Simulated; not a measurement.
AlPt and its competing phases

Computed with an electronic-structure code, DFT PBE, scalar-relativistic, plane waves, PAW. All cells share a 420 eV cutoff and Γ-centred k meshes spaced at most about 0.3 Å⁻¹ (about 0.25 or finer for metals, 2π included). No spin polarisation.

The zero of energy is the elements' standard structures at the same level; no fitted shifts are applied.

These are static total energies at zero pressure. These runs have no spin–orbit coupling, which can matter for Pt.

The competitors are the elements and 8 reference phases of this chemical system (from databases or known types: Al21Pt8, Al2Pt, Al3Pt, Al3Pt2, Al3Pt5, AlPt, AlPt2, AlPt3), relaxed at the same level; other known phases may be missing.

The candidate was reached from: GaNi type (Pm-3m).

```
Al Pt
1.0
     3.09011    0.00000    0.00000
     0.00000    3.09011    0.00000
     0.00000    0.00000    3.09011
Al Pt
1 1
Direct
  0.50000 0.50000 0.50000
  0.00000 0.00000 0.00000
```

Task: Where does it stand against these competitors?

Result: Not the lowest form: another structure of the same formula lies lower. Its formation energy is -0.919 eV/atom. The lowest competing phase at this composition is this:

```json
{"phase": "AlPt", "space group": "P2_13 (No. 198)", "source": "Materials Project", "share of atoms": "1.0000", "ΔE_f (eV/atom)": "-1.033"}
```

The candidate lies 114 meV/atom above this phase. The same end was reached from a Materials Project cell. It is metastable at best. Whether it is a true minimum wasn't tested by phonons. It has the caesium chloride type.
